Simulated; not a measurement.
**Equation of state of chromium, bcc**

Level of theory: DFT, LDA (PW92), plane waves (420 eV) with PAW, scalar-relativistic. The PAW files were generated under PBE, with cores re-solved for the functional.

The cell is scaled uniformly from the relaxed one, with fractional coordinates and shape fixed. Energies are extrapolated to zero smearing, pressures are those at the given smearing. Magnetic state: non-magnetic.

```json
{"V (Å³/atom)": "9.533", "E − E₀ (meV/atom)": "183.6", "P (GPa)": "50.43"}
{"V (Å³/atom)": "9.966", "E − E₀ (meV/atom)": "75.9", "P (GPa)": "30.07"}
{"V (Å³/atom)": "10.399", "E − E₀ (meV/atom)": "17.8", "P (GPa)": "13.58"}
{"V (Å³/atom)": "10.832", "E − E₀ (meV/atom)": "0.0", "P (GPa)": "0.19"}
{"V (Å³/atom)": "11.266", "E − E₀ (meV/atom)": "14.8", "P (GPa)": "-10.68"}
{"V (Å³/atom)": "11.699", "E − E₀ (meV/atom)": "56.1", "P (GPa)": "-19.50"}
{"V (Å³/atom)": "12.132", "E − E₀ (meV/atom)": "119.0", "P (GPa)": "-26.65"}
```

Task: Fit a third-order Birch-Murnaghan equation.

Result: V₀ = 10.84 Å³/atom, B₀ = 300 GPa, B₀′ = 4.2.

Time and hardware: 7 timed runs behind this took 13 to 30 s of wall time each (median 17 s), on one thread (processor not recorded). The program was a development build.
